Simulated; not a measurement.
Free-standing sheet of LuP, relaxed with PBE+D3(BJ):

```yaml
crystal:
  lattice:
    - [4.46146, 0.00000, 0.00000]
    - [-2.23073, 3.86374, 0.00000]
    - [0.00000, 0.00000, 28.00000]
  periodic: [true, true, false]
  atoms:
    - { symbol: Lu, position: [0.33333, 0.66667, 0.50000] }
    - { symbol: P, position: [0.66667, 0.33333, 0.50000] }
```

All runs: unnamed code, plane waves and PAW. First level: PBE+D3(BJ), scalar-relativistic. Settings: cutoff 420 eV, Γ-centred mesh 9×9×1 on the computed 2-atom cell, Gaussian smearing of 0.02 eV; no spin polarisation. The sheet is isolated along c (Coulomb cut-off).

| Property | Result |
| --- | --- |
| Band gap on the sampled k points | 1.76 eV |
| Least direct gap | 2.09 eV |
| Ionisation potential from the Kohn-Sham band edge | 4.68 eV |
| Electron affinity from the Kohn-Sham band edge | 2.92 eV |

Q: What does PBE+D3(BJ) with spin-orbit coupling give at the same atoms (9×9×1 mesh, 420 eV)?

A: Band gap on the sampled k points 1.75 eV; least direct gap 2.10 eV; ionisation potential from the Kohn-Sham band edge 4.67 eV; electron affinity from the Kohn-Sham band edge 2.92 eV.

The sheet is a generated trial structure of the honeycomb type, which may not exist.

Wall times with 2 atoms in the input: PBE+D3(BJ) single point, 43 s; PBE+D3(BJ) single point with spin-orbit coupling, 1.8 min. They ran on 2 threads of Arm Neoverse V1. The times give a sense of scale, and aren't a controlled comparison. The hosts were shared with other jobs. The program was a development build.
